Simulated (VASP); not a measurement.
A run of VASP 6.6.1 is set up as follows.

Contents of INCAR:

```
SYSTEM = Si4HC4
ALGO = Fast
EDIFF = 1E-7
ENCUT = 520
GGA = PE
ISIF = 2
ISMEAR = 1
KPAR = 4
LASPH = .TRUE.
LCHARG = .TRUE.
LREAL = .FALSE.
LVACPOTAV = .TRUE.
LVHAR = .TRUE.
LWAVE = .FALSE.
NELM = 80
PREC = Accurate
SIGMA = 0.1
```

KPOINTS

```
k-points
0
G
  16 16 1
  0 0 0
```

Contents of POSCAR:

```
Si4HC4                                  
1.0
    3.0810000000      0.0000000000      0.0000000000
   -1.5405000000      2.6682242691      0.0000000000
    0.0000000000      0.0000000000     34.8690625000
  H               C               Si            
     2     8     8
Direct
     0.0000000000000000    0.0000000000000000    0.2000954157463476
     1.0000000000000000    0.0000000000000000    0.8005030396931736
     0.0000000000000000    0.0000000000000000    0.2318068301646145
     0.3333333332999970    0.6666666667000030    0.3036210419350613
     0.0000000000000000    0.0000000000000000    0.3761560711655914
     0.6666666667000030    0.3333333332999970    0.4489779288046195
     1.0000000000000000    0.0000000000000000    0.5214574474537412
     0.3333333332999970    0.6666666667000030    0.5942782248319037
     1.0000000000000000    0.0000000000000000    0.6667728629159393
     0.6666666667000030    0.3333333332999970    0.7397091789164082
     0.3333333332999970    0.6666666667000030    0.2490938611446402
     0.0000000000000000    1.0000000000000000    0.3218035279491741
     0.6666666667000030    0.3333333332999970    0.3944411371057732
     0.0000000000000000    1.0000000000000000    0.4670845206078218
     0.3333333332999970    0.6666666667000030    0.5397549615753484
     1.0000000000000000    0.0000000000000000    0.6123891714732620
     0.6666666667000030    0.3333333332999970    0.6850927293165838
     0.0000000000000000    1.0000000000000000    0.7574844500000013
```

Potentials or basis: VASP PAW PBE potentials, release 64 (H, C, Si).

Run with:

```console
$ cat potpaw_PBE.64/H/POTCAR potpaw_PBE.64/C/POTCAR potpaw_PBE.64/Si/POTCAR > POTCAR
$ mpirun -np 4 vasp_std > vasp.out
```

(1) Estimate the largest force.

(2) Predict the band gap on the k mesh.

Answers

(1) 0.010 eV/Å.

(2) 2.36 eV, indirect (least direct gap 3.42 eV).

The VASP run behind this took 2.3 min of wall time on 4 MPI ranks of Intel Xeon 6975P-C (Granite Rapids). The host was shared with other jobs, which can slow a run.
